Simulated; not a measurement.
MgS, h-MgO type, relaxed with r2SCAN, was run under altered settings. All numbers are computed, without spin polarisation but where a row says otherwise.

```
CELL_PARAMETERS angstrom
4.29554 0.00000 0.00000
-2.14777 3.72005 0.00000
0.00000 0.00000 5.28509
ATOMIC_POSITIONS crystal
Mg 0.33333 0.66667 0.25000
Mg 0.66667 0.33333 0.75000
S 0.66667 0.33333 0.25000
S 0.33333 0.66667 0.75000
```

The base run's other keys:
```yaml
kpoints:
  mp_grid: { grid: [6, 6, 4] }
hamiltonian:
  xc: pbe
scf:
  occupations: { method: fixed }
  n_extra_bands: 5
```

It takes 6 iterations with 1607 plane waves at 420 eV and 21 k points, and leaves a mean stress of +1.10 GPa. The gap over this mesh is 3.003 eV. It ran on 4 threads of Arm Neoverse N1 (shared host).

Outcomes, with energy and stress as changes against the base:
```
                                setting            outcome  ΔF (meV/atom)  Δ mean stress (GPa)  gap on the mesh (eV)  iterations  wall time
                  scf.n_extra_bands: 24          converged            0.0                 0.00                 3.003           6      1.7 s
                     basis.ecutwfc: 500          converged           -0.2                 0.00                 3.003           6      1.3 s
                    hamiltonian.xc: lda          converged              –                -3.45                 2.717           6        1 s
 kpoints.mp_grid.shift: [0.5, 0.5, 0.5]  converged, warned            0.0                 0.00                 3.614           6      1.1 s
           hamiltonian.dispersion: d3bj          converged           -288                -2.37                 3.003           6      1.1 s
                 hamiltonian.xc: pbesol          converged              –                -1.55                 2.838           6      1.2 s
 scf.occupations: methfessel_paxton 0.5          converged            0.0                 0.00                 3.002           5      1.2 s
              scf.occupations: cold 0.2          converged            0.0                 0.00                 3.002           5      1.1 s
                     scf.mixing.ndim: 2          converged            0.0                 0.00                 3.002           6      1.1 s
   scf.convergence.dr2_threshold: 1e-12          converged            0.0                 0.00                 3.003           9      1.4 s
scf.occupations: methfessel_paxton 0.05          converged            0.0                 0.00                 3.002           5      1.1 s
            scf.occupations: cold 0.001          converged            0.0                 0.00                 3.002           5      1.1 s
                   hamiltonian.xc: b3pw            refused              –                    –                     –           –     0.03 s
```
A dash marks a value that wasn't obtained or can't be compared. Stress is positive in compression. Its mean hides that meshes of lower symmetry stress the axes unequally. The base took 1.3 s.

- hamiltonian.xc: lda. The mean stress moves by -3.45 GPa and the gap on the mesh by -0.285 eV (to 2.717). It's another functional on the same cell, so totals aren't comparable.
- kpoints.mp_grid.shift: [0.5, 0.5, 0.5]. The free energy moves by 0.0 meV an atom, the mean stress by 0.00 GPa and the gap on the mesh by +0.612 eV (to 3.614). The mesh breaks the crystal's symmetry, so the stress, and any force that symmetry no longer fixes, lose it too. The gap changes mostly because other points are sampled; a mesh that misses a band edge overestimates it. Warned: symmetry narrowed by mesh.
- hamiltonian.dispersion: d3bj. The free energy moves by -288 meV an atom, the mean stress by -2.37 GPa and the gap on the mesh by 0.000 eV (to 3.003). A pairwise correction adds to energy, forces and stress after the SCF and leaves the bands alone.
- hamiltonian.xc: pbesol. The mean stress moves by -1.55 GPa and the gap on the mesh by -0.165 eV (to 2.838). It's another functional on the same cell, so totals aren't comparable.
- hamiltonian.xc: b3pw. The program doesn't start. Error: YAML parse error: line 14 column 7: hamiltonian.xc: unknown variant `b3pw`, expected one of […]

Within 1 meV an atom, 0.1 GPa and 0.005 eV of the base stay: scf.n_extra_bands: 24; basis.ecutwfc: 500; scf.occupations: methfessel_paxton 0.5; scf.occupations: cold 0.2; scf.mixing.ndim: 2; scf.convergence.dr2_threshold: 1e-12; scf.occupations: methfessel_paxton 0.05; scf.occupations: cold 0.001.
